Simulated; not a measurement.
Is this AlPO₄ structure stable?

It was reached by relaxing an invented guess, and it needn't be the stable form of this composition.

The calculation used an electronic-structure code, DFT PBE, scalar-relativistic, plane waves, PAW. Settings of the last relaxation (6-atom cell): 420 eV, 6×6×6 k points, Gaussian smearing of 0.02 eV, no spin polarisation.

```cif
data_structure
_symmetry_space_group_name_H-M 'F-43m'
_symmetry_Int_Tables_number 216
_cell_length_a 7.5527
_cell_length_b 7.5527
_cell_length_c 7.5527
_cell_angle_alpha 90.000
_cell_angle_beta 90.000
_cell_angle_gamma 90.000
_cell_volume 430.84
loop_
_atom_site_label
_atom_site_type_symbol
_atom_site_symmetry_multiplicity
_atom_site_Wyckoff_symbol
_atom_site_fract_x
_atom_site_fract_y
_atom_site_fract_z
_atom_site_occupancy
Al1 Al 4 a 0.00000 0.00000 0.00000 1
P1 P 4 c 0.25000 0.25000 0.25000 1
O1 O 16 e 0.13290 0.36710 0.36710 1
```

The zero of energy is the elements' standard structures at the same level (O₂ as a molecule); no fitted shifts are applied. The references include black phosphorus.

Question: These tests were run: energy against the elements; phonons on a 2×2×2 q mesh. What do they show?

Answer:

```
                       test                            result
energy against the elements                    −2.614 eV/atom
  phonons on a 2×2×2 q mesh  imaginary modes down to 83i cm⁻¹
```

It fails one test: phonons on a 2×2×2 q mesh. So it isn't even a local minimum.

The reference form of P is held partly by dispersion forces, which this level lacks. The run for the phonons used a 6×6×6 k mesh.

Wall time of the runs, where recorded: PBE single point (6 atoms), 2.4 s; PBE cell relaxation (2 runs, 6 atoms), 15 to 21 s each; PBE phonon run, 5.1 min. They ran on one thread of Arm Neoverse V1. Launch command: `dft run input.yaml --threads 1 --pin off --max-ram 2048MiB --backend cpu --events-out ev --progress --plain --runs-dir out`. This isn't a like-for-like benchmark. The hosts were shared with other jobs. The program was a development build.
